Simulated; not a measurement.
The calculation used DFT PBE, scalar-relativistic, plane waves, PAW. All cells share a 420 eV cutoff and Γ-centred k meshes spaced about 0.3 Å⁻¹ or finer (0.25 for metals, 2π included). No spin polarisation.

This relaxed Cd3O cell comes from a structure search over trial cells.

```cif
data_structure
_symmetry_space_group_name_H-M 'P6_3/mcm'
_symmetry_Int_Tables_number 193
_cell_length_a 5.2923
_cell_length_b 5.2923
_cell_length_c 6.2804
_cell_angle_alpha 90.000
_cell_angle_beta 90.000
_cell_angle_gamma 120.000
_cell_volume 152.34
loop_
_atom_site_label
_atom_site_type_symbol
_atom_site_symmetry_multiplicity
_atom_site_Wyckoff_symbol
_atom_site_fract_x
_atom_site_fract_y
_atom_site_fract_z
_atom_site_occupancy
Cd1 Cd 6 g 0.34732 0.00000 0.25000 1
O1 O 2 b 0.00000 0.00000 0.00000 1
```

Q: Is this structure dynamically stable?

A: As far as tested, yes. The phonons on a 2×2×1 q mesh of the computed 8-atom cell show no imaginary mode. (Phonon run: 6×6×6 k mesh, Gaussian smearing of 0.10 eV.) After random moves of the atoms it relaxes back. The optical modes at Γ run from 42 to 338 cm⁻¹. Cd has 2 O at 2.42 Å, 4 Cd at 2.99 Å, 2 Cd at 3.18 Å and 6 Cd at 3.53–3.64 Å; around O lie 6 Cd at 2.42 Å. The phonon run warned that its eigensolver hadn't fully converged.

Phonons of metals hang on the k mesh and the smearing.

Wall-clock times, where recorded: PBE cell relaxation (8 atoms), 85 s on one thread; PBE phonon run, 7.3 min on 3 threads. They ran on AMD EPYC 7R43 (Zen 3). Launch command of the longer: `dft run input.yaml --threads 3 --pin off --max-ram 7680MiB --backend cpu --events-out ev --progress --plain --runs-dir out`. This isn't a like-for-like benchmark. The hosts were shared with other jobs. The program was a development build.
